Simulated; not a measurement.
# LiZn$_{15}$Se$_{16}$: reading a single point

```
CELL_PARAMETERS angstrom
-5.74181 5.74181 5.74181
5.74181 -5.74181 5.74181
5.74181 5.74181 -5.74181
ATOMIC_POSITIONS crystal
Li 0.00000 0.00000 0.00000
Zn 0.00000 0.25000 0.75000
Zn 0.00000 0.50000 0.50000
Zn 0.00000 0.75000 0.25000
Zn 0.25000 0.00000 0.75000
Zn 0.25000 0.25000 0.50000
Zn 0.25000 0.50000 0.25000
Zn 0.25000 0.75000 0.00000
Zn 0.50000 0.00000 0.50000
Zn 0.50000 0.25000 0.25000
Zn 0.50000 0.50000 0.00000
Zn 0.50000 0.75000 0.75000
Zn 0.75000 0.00000 0.25000
Zn 0.75000 0.25000 0.00000
Zn 0.75000 0.50000 0.75000
Zn 0.75000 0.75000 0.50000
Se 0.25678 0.25678 0.25678
Se 0.25000 0.50000 0.00000
Se 0.25000 0.75000 0.75000
Se 0.25000 0.00000 0.50000
Se 0.50000 0.25000 0.00000
Se 0.50000 0.50000 0.75000
Se 0.50000 0.75000 0.50000
Se 0.50000 0.00000 0.25000
Se 0.75000 0.25000 0.75000
Se 0.75000 0.50000 0.50000
Se 0.75000 0.75000 0.25000
Se 0.74322 0.00000 0.00000
Se 0.00000 0.25000 0.50000
Se 0.00000 0.50000 0.25000
Se 0.00000 0.74322 0.00000
Se 0.00000 0.00000 0.74322
```

Level: r2SCAN, collinear spin; 500 eV; 3×3×3 (shifted by 0.5, 0.5, 0.5 steps) mesh; fermi-dirac occupations (width 0.0137 eV); the program, fixed geometry.

No atom carries over 0.3 μB, and the net moment is 0.31 μB a cell; the state need not be the lowest.

What does the stress say?

The pressure is -2.3 GPa (compression positive), so with the atoms held at these fractions the cell would first shrink.

Give the Bader charges.

Bader charges in e: Li +0.88, Zn +0.83, Se -0.90 to -0.81. In the mean Li gives up most and Se takes most.

Is there a gap?

It is a metal, with about 7.9 states/eV a cell as the mean within 0.25 eV of the Fermi level, mostly Se p (92 %).

Which atom feels the largest force, and which way?

The largest is on Zn2 (and as large on other atoms): 0.15 eV/Å, components (-0.12, 0.06, -0.06). It makes 16° with the line to a nearest neighbour, Se32 at 2.46 Å, pointing towards it.

Describe some of the short contacts.

Zn–Se at 2.46 Å: least valence density 0.42 e/Å³ and ELF 0.38 there. Li–Se at 2.55 Å: least valence density 0.11 e/Å³ and ELF 0.04 there. These are pseudo-fields; inside the PAW spheres they differ from the all-electron ones.

Is it stable against the elements?

-0.83 eV an atom against the elements' usual phases (free molecules for gases, crystals otherwise, with no correction for O₂ or N₂), so it is bound against them; other compounds may still compete. Relaxing would lower it.

Origin: a cell with a point defect, so it need not be a known compound.

Run time: the run behind this (32 atoms in its input) took 7.4 min on 4 threads (processor not recorded). The program was a development build.
